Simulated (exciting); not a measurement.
# AgPd (P4/mmm) in exciting: notebook

Aim: see how the results for AgPd move with the level of theory and the settings. Levels: LDA+D2, XPBE, PW91+D2. Tasks: band structure, electric field gradients.

Everything below comes from runs of exciting sodium. Logs are shortened: lines on timing, memory, paths and dates and some standing lists are left out, and cuts for length are marked.

### Step 1. The crystal as given

The structure is tetragonal, space group P4/mmm (No. 123). Conventional cell: a = 2.843 Å, b = 2.843 Å, c = 4.075 Å, α = 90.00°, β = 90.00°, γ = 90.00°. Ag (site symmetry 4/mmm) is surrounded by 4 Ag at 2.84 Å and 8 Pd at 2.86 Å. Pd (site symmetry 4/mmm) has 4 Pd at 2.84 Å and 8 Ag at 2.86 Å as nearest neighbours.

The cell was built by a generator and needn't be a form met in nature.

### Step 2. Band structure, LDA+D2

File input.xml:

```xml
<input>
  <title>AgPd</title>
  <structure speciespath="./" tshift="false">
    <crystal scale="5.3716598928">
      <basevect>1.000000000003 0.000000000000 0.000000000000</basevect>
      <basevect>0.000000000000 1.000000000003 0.000000000000</basevect>
      <basevect>0.000000000000 0.000000000000 1.433401581677</basevect>
    </crystal>
    <species speciesfile="Ag.xml" rmt="2.3">
      <atom coord="0.500000000000 0.500000000000 0.500000000000"/>
    </species>
    <species speciesfile="Pd.xml" rmt="2.3">
      <atom coord="0.000000000000 0.000000000000 0.000000000000"/>
    </species>
  </structure>
  <groundstate do="fromscratch" ngridk="9 9 7" rgkmax="8" gmaxvr="14" lmaxapw="10" lmaxmat="10" lmaxvr="8" xctype="LDA_PW" stype="Gaussian" swidth="0.00183747" nempty="18" ValenceRelativity="iora*" epsengy="1e-05" epspot="1e-05" maxscl="100" outputlevel="normal" radialgridtype="expocubic" mixer="lin"/>
  <properties>
    <bandstructure>
      <plot1d>
        <path steps="60">
          <point coord="0 0 0" label="G"/>
          <point coord="0 0.5 0" label="X"/>
          <point coord="0.5 0.5 0" label="M"/>
          <point coord="0 0 0" label="G"/>
          <point coord="0 0 0.5" label="Z"/>
          <point coord="0 0.5 0.5" label="R"/>
          <point coord="0.5 0.5 0.5" label="A"/>
          <point coord="0 0 0.5" label="Z" breakafter="true"/>
          <point coord="0 0.5 0" label="X"/>
          <point coord="0 0.5 0.5" label="R" breakafter="true"/>
          <point coord="0.5 0.5 0" label="M"/>
          <point coord="0.5 0.5 0.5" label="A"/>
        </path>
      </plot1d>
    </bandstructure>
    <dos nwdos="300" winddos="-0.6 0.5" inttype="tetra" ngrdos="100" nsmdos="0"/>
    <DFTD2/>
  </properties>
</input>
```

Potentials or basis: all-electron LAPW+lo, shipped species files, valence relativity iora*.

Launch:

```sh
> OMP_NUM_THREADS=1 exciting_smp
```

INFO.OUT:

```text
================================================================================
EXCITING SODIUM started
[... 10 lines left out ...]

 Lattice vectors (cartesian) :
      5.3716598928      0.0000000000      0.0000000000
      0.0000000000      5.3716598928      0.0000000000
      0.0000000000      0.0000000000      7.6997457866

 Reciprocal lattice vectors (cartesian) :
      1.1696915725      0.0000000000      0.0000000000
      0.0000000000      1.1696915725      0.0000000000
      0.0000000000      0.0000000000      0.8160250327

 Unit cell volume                           :     222.1740857716
 Brillouin zone volume                      :       1.1164678031

 Species :    1 (Ag)
     parameters loaded from                 :    Ag.xml
     name                                   :    silver
     nuclear charge                         :     -47.00000000
     electronic charge                      :      47.00000000
     atomic mass                            :  196631.69970000
     muffin-tin radius                      :       2.30000000
     # of radial points in muffin-tin       :     400

     atomic positions (lattice) :
       1 :   0.50000000  0.50000000  0.50000000

 Species :    2 (Pd)
     parameters loaded from                 :    Pd.xml
     name                                   :    palladium
     nuclear charge                         :     -46.00000000
     electronic charge                      :      46.00000000
     atomic mass                            :  193991.79260000
     muffin-tin radius                      :       2.30000000
     # of radial points in muffin-tin       :     350

     atomic positions (lattice) :
       1 :   0.00000000  0.00000000  0.00000000

 Total number of atoms per unit cell        :       2

 Spin treatment                             :    spin-unpolarised

 Number of Bravais lattice symmetries       :      16
 Number of crystal symmetries               :      16

 k-point grid                               :       9    9    7
 Total number of k-points                   :      60
 k-point set is reduced with crystal symmetries

 R^MT_min * |G+k|_max (rgkmax)              :       8.00000000
 Species with R^MT_min                      :       1 (Ag)
 Maximum |G+k| for APW functions            :       3.47826087
 Maximum |G| for potential and density      :      14.00000000

 G-vector grid sizes                        :      24    24    36
 Total number of G-vectors                  :   10231

 Maximum angular momentum used for
     APW functions                          :      10
     computing H and O matrix elements      :      10
     potential and density                  :       8
     inner part of muffin-tin               :       2

 Total nuclear charge                       :     -93.00000000
 Total electronic charge                    :      93.00000000
 Total core charge                          :      56.00000000
 Total valence charge                       :      37.00000000

 Number of empty states                     :      18
 Total number of valence states             :      37

 Maximum Hamiltonian size                   :     190
 Maximum number of plane-waves              :     164
 Total number of local-orbitals             :      26

 Exchange-correlation type                  :       3
     Perdew-Wang, Phys. Rev. B 45, 13244 (1992)

 Smearing scheme                            :    Gaussian
 Smearing width                             :       0.00183747

 Using adaptive step size linear potential mixing

++++++++++++++++++++++++++++++++++++++++++++++++++++++++++++++++++++++++++++++++
[... 14 lines left out ...]
+ SCF iteration number :    1                                                  +
++++++++++++++++++++++++++++++++++++++++++++++++++++++++++++++++++++++++++++++++
 Total energy                               :    -10323.60045854
 _______________________________________________________________
 Fermi energy                               :         0.34897261
 Kinetic energy                             :     10838.91293081
 Coulomb energy                             :    -20879.47542316
 Exchange energy                            :      -274.23001981
 Correlation energy                         :        -8.80794638

 DOS at Fermi energy (states/Ha/cell)       :        23.79038232

 Electron charges :
     core                                   :        56.00000000
     core leakage                           :         0.00000011
     valence                                :        37.00000000
     interstitial                           :         4.19514830
     charge in muffin-tin spheres :
                  atom     1    Ag          :        45.34879608
                  atom     2    Pd          :        43.45605562
     total charge in muffin-tins            :        88.80485170
     total charge                           :        93.00000000
[... 238 lines left out ...]
 Electron charges :
     core                                   :        56.00000000
     core leakage                           :         0.00000010
     valence                                :        37.00000000
     interstitial                           :         3.55207687
     charge in muffin-tin spheres :
                  atom     1    Ag          :        45.22568828
                  atom     2    Pd          :        44.22223484
     total charge in muffin-tins            :        89.44792313
     total charge                           :        93.00000000

 RMS change in effective potential (target) :  0.759849E-02  ( 0.100000E-04)
 Absolute change in total energy   (target) :  0.594277E-01  ( 0.100000E-04)
 Charge distance                   (target) :  0.146616E-03  ( 0.100000E-04)

++++++++++++++++++++++++++++++++++++++++++++++++++++++++++++++++++++++++++++++++
[... 32 further cycles ...]
+ SCF iteration number :   43                                                  +
++++++++++++++++++++++++++++++++++++++++++++++++++++++++++++++++++++++++++++++++
 Total energy                               :    -10354.77102973
 _______________________________________________________________
 Fermi energy                               :         0.26646089
 Kinetic energy                             :     10820.28940928
 Coulomb energy                             :    -20891.12266978
 Exchange energy                            :      -275.10318343
 Correlation energy                         :        -8.83458579

 DOS at Fermi energy (states/Ha/cell)       :        61.11228788

 Electron charges :
     core                                   :        56.00000000
     core leakage                           :         0.00000010
     valence                                :        37.00000000
     interstitial                           :         3.53988747
     charge in muffin-tin spheres :
                  atom     1    Ag          :        45.22705735
                  atom     2    Pd          :        44.23305518
     total charge in muffin-tins            :        89.46011253
     total charge                           :        93.00000000
[... 242 lines left out ...]
 Electron charges :
     core                                   :        56.00000000
     core leakage                           :         0.00000010
     valence                                :        37.00000000
     interstitial                           :         3.53988745
     charge in muffin-tin spheres :
                  atom     1    Ag          :        45.22705730
                  atom     2    Pd          :        44.23305525
     total charge in muffin-tins            :        89.46011255
     total charge                           :        93.00000000

 RMS change in effective potential (target) :  0.152946E-05  ( 0.100000E-04)
 Absolute change in total energy   (target) :  0.586502E-05  ( 0.100000E-04)
 Charge distance                   (target) :  0.106212E-07  ( 0.100000E-04)

++++++++++++++++++++++++++++++++++++++++++++++++++++++++++++++++++++++++++++++++
| Convergency criteria checked for the last 2 iterations                       +
| Convergence targets achieved. Performing final SCF iteration                 +
++++++++++++++++++++++++++++++++++++++++++++++++++++++++++++++++++++++++++++++++
 Total energy                               :    -10354.77092218
 _______________________________________________________________
 Fermi energy                               :         0.26646085
 Kinetic energy                             :     10820.28951822
 Coulomb energy                             :    -20891.12267211
 Exchange energy                            :      -275.10318247
 Correlation energy                         :        -8.83458582

 DOS at Fermi energy (states/Ha/cell)       :        61.11224871

 Electron charges :
     core                                   :        56.00000000
     core leakage                           :         0.00000010
     valence                                :        37.00000000
     interstitial                           :         3.53988737
     charge in muffin-tin spheres :
                  atom     1    Ag          :        45.22705729
                  atom     2    Pd          :        44.23305534
     total charge in muffin-tins            :        89.46011263
     total charge                           :        93.00000000

++++++++++++++++++++++++++++++++++++++++++++++++++++++++++++++++++++++++++++++++
[... 12 lines left out ...]
| EXCITING SODIUM stopped                                                      =
================================================================================
```

It took 3.4 min on 1 thread of Arm Neoverse V2, shared host; peak memory 0.12 GiB.

Results:

```yaml
Band_gap_on_the_k_mesh: none (metal or under the smearing width)
All_electrons_inside_the_program's_atomic_spheres: Ag 45.23; Pd 44.23 (radii Ag 2.3, Pd 2.3 bohr)
Dispersion_energy_per_atom: -0.583 eV
```

Levels at the corners of the path, in eV from the Fermi level:
```tsv
point	band 16	band 17	band 18	band 19	band 20	band 21
Γ	-1.93	-0.45	-0.45	-0.35	2.47	8.38
X	-2.68	-1.51	-0.93	0.38	1.93	10.39
M	-0.71	-0.46	0.37	2.68	2.68	8.51
Γ	-1.93	-0.45	-0.45	-0.35	2.47	8.38
Z	-2.78	-1.68	-1.20	-1.20	-0.44	16.02
R	-0.90	-0.52	-0.32	0.37	0.73	5.22
A	-2.09	-1.03	0.37	7.33	7.33	7.51
Z	-2.78	-1.68	-1.20	-1.20	-0.44	16.02
X	-2.68	-1.51	-0.93	0.38	1.93	10.39
R	-0.90	-0.52	-0.32	0.37	0.73	5.22
M	-0.71	-0.46	0.37	2.68	2.68	8.51
A	-2.09	-1.03	0.37	7.33	7.33	7.51
```

States per cell in windows of 0.5 eV (zero at the Fermi level; states under -8 eV left out):
```tsv
from (eV)	total
-8.0	0.00
-7.5	0.00
-7.0	0.05
-6.5	0.10
-6.0	0.29
-5.5	2.20
-5.0	2.50
-4.5	2.05
-4.0	2.55
-3.5	1.44
-3.0	1.78
-2.5	1.69
-2.0	1.74
-1.5	2.02
-1.0	2.21
-0.5	0.67
0.0	0.40
0.5	0.27
1.0	0.24
1.5	0.23
2.0	0.28
2.5	0.27
3.0	0.28
3.5	0.24
4.0	0.22
4.5	0.21
5.0	0.21
5.5	0.28
6.0	0.31
6.5	0.32
7.0	0.31
7.5	0.30
```

Caveat: the dispersion energy is computed afterwards and isn't part of the total energy; the tetrahedron DOS on this energy grid can lose part of the weight of narrow d or f bands.

### Step 3. Band structure, XPBE

input.xml: that of step 2 with these lines changed.

```diff
@@ -15,3 +15,5 @@
   </structure>
-  <groundstate do="fromscratch" ngridk="9 9 7" rgkmax="8" gmaxvr="14" lmaxapw="10" lmaxmat="10" lmaxvr="8" xctype="LDA_PW" stype="Gaussian" swidth="0.00183747" nempty="18" ValenceRelativity="iora*" epsengy="1e-05" epspot="1e-05" maxscl="100" outputlevel="normal" radialgridtype="expocubic" mixer="lin"/>
+  <groundstate do="fromscratch" ngridk="9 9 7" rgkmax="8" gmaxvr="14" lmaxapw="10" lmaxmat="10" lmaxvr="8" stype="Gaussian" swidth="0.00036749" nempty="18" ValenceRelativity="iora*" epsengy="1e-05" epspot="1e-05" maxscl="60" outputlevel="normal">
+    <libxc exchange="XC_GGA_X_XPBE" correlation="XC_GGA_C_XPBE"/>
+  </groundstate>
   <properties>
@@ -35,4 +37,3 @@
     </bandstructure>
-    <dos nwdos="300" winddos="-0.6 0.5" inttype="tetra" ngrdos="100" nsmdos="0"/>
-    <DFTD2/>
+    <dos nwdos="300" winddos="-0.6 0.5" inttype="tetra" ngrdos="100" nsmdos="2"/>
   </properties>
```

Potentials or basis: all-electron LAPW+lo, shipped species files, valence relativity iora*.

Launch:

```sh
> OMP_NUM_THREADS=1 exciting_smp
```

INFO.OUT:

```text
================================================================================
EXCITING SODIUM started
[... 10 lines left out ...]

 Lattice vectors (cartesian) :
      5.3716598928      0.0000000000      0.0000000000
      0.0000000000      5.3716598928      0.0000000000
      0.0000000000      0.0000000000      7.6997457866

 Reciprocal lattice vectors (cartesian) :
      1.1696915725      0.0000000000      0.0000000000
      0.0000000000      1.1696915725      0.0000000000
      0.0000000000      0.0000000000      0.8160250327

 Unit cell volume                           :     222.1740857716
 Brillouin zone volume                      :       1.1164678031

 Species :    1 (Ag)
     parameters loaded from                 :    Ag.xml
     name                                   :    silver
     nuclear charge                         :     -47.00000000
     electronic charge                      :      47.00000000
     atomic mass                            :  196631.69970000
[... 53 lines left out ...]
 Total number of local-orbitals             :      26

 Exchange-correlation type                  :     100
     libxc; exchange: Extended PBE by Xu & Goddard III; correlation: Extended PBE by Xu & Goddard III (see libxc for references)

 Smearing scheme                            :    Gaussian
 Smearing width                             :       0.00036749

 Using multisecant Broyden potential mixing
[... 16 lines left out ...]
+ SCF iteration number :    1                                                  +
++++++++++++++++++++++++++++++++++++++++++++++++++++++++++++++++++++++++++++++++
 Total energy                               :    -10341.22328083
 _______________________________________________________________
 Fermi energy                               :         0.35747883
 Kinetic energy                             :     10850.71103857
 Coulomb energy                             :    -20897.75760353
 Exchange energy                            :      -288.89426003
 Correlation energy                         :        -5.28245584
[... 430 lines left out ...]
 RMS change in effective potential (target) :  0.327404E-07  ( 0.100000E-04)
 Absolute change in total energy   (target) :  0.620923E-05  ( 0.100000E-04)
 Charge distance                   (target) :  0.600009E-08  ( 0.100000E-04)

++++++++++++++++++++++++++++++++++++++++++++++++++++++++++++++++++++++++++++++++
| Convergency criteria checked for the last 2 iterations                       +
| Convergence targets achieved. Performing final SCF iteration                 +
++++++++++++++++++++++++++++++++++++++++++++++++++++++++++++++++++++++++++++++++
 Total energy                               :    -10365.51557925
 _______________________________________________________________
 Fermi energy                               :         0.28199266
 Kinetic energy                             :     10835.01037316
 Coulomb energy                             :    -20905.65346947
 Exchange energy                            :      -289.58936156
 Correlation energy                         :        -5.28312138

 DOS at Fermi energy (states/Ha/cell)       :       124.55257885

 Electron charges :
     core                                   :        56.00000000
     core leakage                           :         0.00000010
     valence                                :        37.00000000
     interstitial                           :         3.51061152
     charge in muffin-tin spheres :
                  atom     1    Ag          :        45.23731719
                  atom     2    Pd          :        44.25207129
     total charge in muffin-tins            :        89.48938848
     total charge                           :        93.00000000

++++++++++++++++++++++++++++++++++++++++++++++++++++++++++++++++++++++++++++++++
[... 12 lines left out ...]
| EXCITING SODIUM stopped                                                      =
================================================================================
```

WARNINGS.OUT:

```text
Inversion symmetry is present. Consider using input%groundstate%solver%type = "inversionsymmetry"
```

Run time: 78 s. Hardware: 1 thread of Arm Neoverse V2, shared host; peak memory 0.12 GiB.

What came out:

```
Band gap on the k mesh                            : none (metal or under the smearing width)
All electrons inside the program's atomic spheres : Ag 45.24; Pd 44.25 (radii Ag 2.3, Pd 2.3 bohr)
```

Levels at the corners of the path, in eV from the Fermi level:
```
point  band 14  band 15  band 16  band 17  band 18  band 19  band 20  band 21  band 22  band 23
    Γ    -3.06    -2.92    -1.97    -0.50    -0.50    -0.41     2.52     8.44    12.08    12.08
    X    -3.21    -2.99    -2.69    -1.55    -0.96     0.38     1.93    10.45    10.76    11.08
    M    -1.72    -0.76    -0.76    -0.51     0.33     2.73     2.73     8.59     8.92    11.49
    Γ    -3.06    -2.92    -1.97    -0.50    -0.50    -0.41     2.52     8.44    12.08    12.08
    Z    -3.38    -3.19    -2.86    -1.69    -1.23    -1.23    -0.49    16.11    16.11    16.50
    R    -2.67    -1.78    -0.96    -0.56    -0.36     0.39     0.75     5.29     5.71    15.94
    A    -2.92    -2.92    -2.18    -1.07     0.33     7.37     7.37     7.54     7.54     8.02
    Z    -3.38    -3.19    -2.86    -1.69    -1.23    -1.23    -0.49    16.11    16.11    16.50
    X    -3.21    -2.99    -2.69    -1.55    -0.96     0.38     1.93    10.45    10.76    11.08
    R    -2.67    -1.78    -0.96    -0.56    -0.36     0.39     0.75     5.29     5.71    15.94
    M    -1.72    -0.76    -0.76    -0.51     0.33     2.73     2.73     8.59     8.92    11.49
    A    -2.92    -2.92    -2.18    -1.07     0.33     7.37     7.37     7.54     7.54     8.02
```

States per cell in windows of 1 eV (zero at the Fermi level; states under -8 eV left out):
| from (eV) | total |
| --- | --- |
| -8.0 | 0.00 |
| -7.0 | 0.14 |
| -6.0 | 2.58 |
| -5.0 | 4.66 |
| -4.0 | 3.70 |
| -3.0 | 3.51 |
| -2.0 | 3.70 |
| -1.0 | 2.71 |
| 0.0 | 0.64 |
| 1.0 | 0.47 |
| 2.0 | 0.55 |
| 3.0 | 0.52 |
| 4.0 | 0.43 |
| 5.0 | 0.49 |
| 6.0 | 0.62 |
| 7.0 | 0.61 |

Caveat: the tetrahedron DOS on this energy grid can lose part of the weight of narrow d or f bands.

(Part 1 of 2 ends here.)
